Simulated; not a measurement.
Level of theory: DFT PBE, scalar-relativistic, plane waves, PAW. All cells share a 420 eV cutoff and Γ-centred k meshes spaced at most about 0.3 Å⁻¹ (about 0.25 or finer for metals, 2π included). No spin polarisation.

These are static total energies at zero pressure.

Two forms of Ta2CN were relaxed alike.

1.

```xyz
4
Lattice="1.5759 0.9098 5.1616 -1.5759 0.9098 5.1616 0.0000 -1.8197 5.1616" Properties=species:S:1:pos:R:3 pbc="T T T"
Ta    0.0000    0.0000    3.9772
Ta    0.0000    0.0000   11.5075
C     0.0000    0.0000    0.0000
N     0.0000    0.0000    7.7424
```

2.

```xyz
8
Lattice="-2.2218 2.2218 4.4704 2.2218 -2.2218 4.4704 2.2218 2.2218 -4.4704" Properties=species:S:1:pos:R:3 pbc="T T T"
Ta    0.0000    0.0000    6.7754
Ta    0.0000    0.0000    2.1653
Ta    0.0000    2.2218    4.4005
Ta    0.0000    2.2218    0.0699
C     0.0000    0.0000    0.0000
C     0.0000    2.2218    2.2352
N     0.0000    0.0000    4.4704
N     2.2218    0.0000    2.2352
```

Question: Which is lower in energy, and by how much?

Answer: Cell 1 is lower, by 27 meV/atom. Cell 1 has C and N ordered on rock salt sites, space group R-3m (No. 166), 11.1 Å³/atom and no gap on its mesh; cell 2 has C and N ordered on rock salt sites, space group I4_1/amd (No. 141), 11.0 Å³/atom and no gap. Counting C or N atoms around Ta (for each partner element, those within 1.25 times its shortest distance or 1.15 times the sum of covalent radii, where it is the nearest in units of that sum or under 1.3), cell 1 and cell 2 both have Ta 6. Origin: cell 1, invented; cell 2, reached from a Materials Project cell.

The k mesh leaves some 4 meV/atom of noise in the energy of each metallic cell. These runs have no spin–orbit coupling, which can matter for Ta. Cells relaxed within their symmetry can be saddle points.
